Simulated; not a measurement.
# Competing defect configurations in monoclinic HfO2, charge +1

Calculated with an electronic-structure code (density functional theory, PAW, plane waves); no spin–orbit coupling unless a column names it. Supercell Hf32O63C, charge +1, a = 10.192 Å, b = 10.353 Å, c = 10.541 Å, α = 90.00°, β = 99.61°, γ = 90.00°, the single k point (¼, ¼, ¼) without its symmetry partners. All starts hold the same atoms, so total energies compare directly. Each was relaxed with PBEsol in a fixed cell; other functionals are single points on PBEsol atoms.

Starts (places in fractions of the cell):
- start 1: C started on an O site at (0.276, 0.629, 0.510)
- start 2: C started on an O site at (0.464, 0.419, 0.580)

Which start is likely to end lowest, and by about how much?

PBEsol: start 2, by 0.61 eV over the next; HSE06: start 2, by 0.65 eV over the next.

```
  start  PBEsol energy above the lowest (eV)  HSE06 energy above the lowest (eV)  moment (μB; PBEsol, HSE06)       nearest atoms at the end (Å)
start 1                                 0.61                                0.65                    1.0; 1.0  O 1.44, Hf 2.18, Hf 2.22, Hf 2.35
start 2                                 0.00                                0.00                    1.0; 1.0  O 1.43, Hf 2.15, Hf 2.25, Hf 2.49
```

The functionals agree on the lowest. By HSE06 the Boltzmann weight of the second against the lowest is about 0.0005 at 1000 K, before site counts and vibrations.

Nearest atoms count from the first placed atom, else from the first vacant site. Each end is a point of small forces, not tested as a minimum, and a lower structure may exist that no start reached.

Wall times with 96 atoms in the input: PBEsol relaxation (2 runs), 44 to 57 s each; HSE06 single point (2 runs), 2.8 min each. They ran on one NVIDIA GB300 GPU, with 8 threads of Arm Neoverse V2. Launch command: `dft run in.yaml --threads 8 --pin off --max-ram 118750MiB --runs-dir r --events-out ev --progress --plain --backend cuda --devices 0,`. The times give a sense of scale, and aren't a controlled comparison. The hosts were shared with other jobs. The program was a development build.
